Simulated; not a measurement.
All numbers below come from DFT PBE, scalar-relativistic, plane waves, PAW. All cells share a 420 eV cutoff and Γ-centred k meshes spaced at most about 0.3 Å⁻¹ (about 0.25 or finer for metals, 2π included). No spin polarisation.

All energies are static (0 K, no zero-point motion).

Two forms of Ge3N were relaxed alike.

A.

Space group P-4m2 (No. 115). a = 3.818 Å, b = 3.818 Å, c = 4.925 Å, α = 90.00°, β = 90.00°, γ = 90.00°
```json
{"atom": "Ge", "site": "2g", "symmetry": "2mm.", "x": "0.0000", "y": "0.5000", "z": "0.1941"}
{"atom": "Ge", "site": "1c", "symmetry": "-4m2", "x": "0.5000", "y": "0.5000", "z": "0.5000"}
{"atom": "N", "site": "1a", "symmetry": "-4m2", "x": "0.0000", "y": "0.0000", "z": "0.0000"}
```

B.

Space group P6_3/mcm (No. 193). a = 5.137 Å, b = 5.137 Å, c = 5.723 Å, α = 90.00°, β = 90.00°, γ = 120.00°
| atom | site | symmetry | x | y | z |
| --- | --- | --- | --- | --- | --- |
| Ge | 6g | m2m | 0.3390 | 0.0000 | 0.2500 |
| N | 2b | -3.m | 0.0000 | 0.0000 | 0.0000 |

Problem. Which would you expect to be lower, and how large is the difference?

Solution. A is lower, by 298 meV/atom. A has space group P-4m2 (No. 115), 17.9 Å³/atom and no gap on its mesh; B has space group P6_3/mcm (No. 193), 16.3 Å³/atom and no gap. Counting Ge atoms around N (those within 1.25 times the shortest such distance or 1.15 times the sum of covalent radii, 1.27 where that leaves under three), A has N 4 and B has N 6. A holds Ge–Ge nets (shortest 2.43 Å); in B the shortest Ge–Ge distance is 2.94 Å, near bonding range too. The lower one is the more open, so pressure narrows the difference. Even the lower one lies +0.41 eV/atom against the reference forms of the elements (uncorrected), so neither is stable at this level. Both come from invented guesses.

In P-4m2 an odd number of electrons in the primitive cell allows no gap without spin; a larger cell or a magnetic state could open one. Cells relaxed within their symmetry can be saddle points.
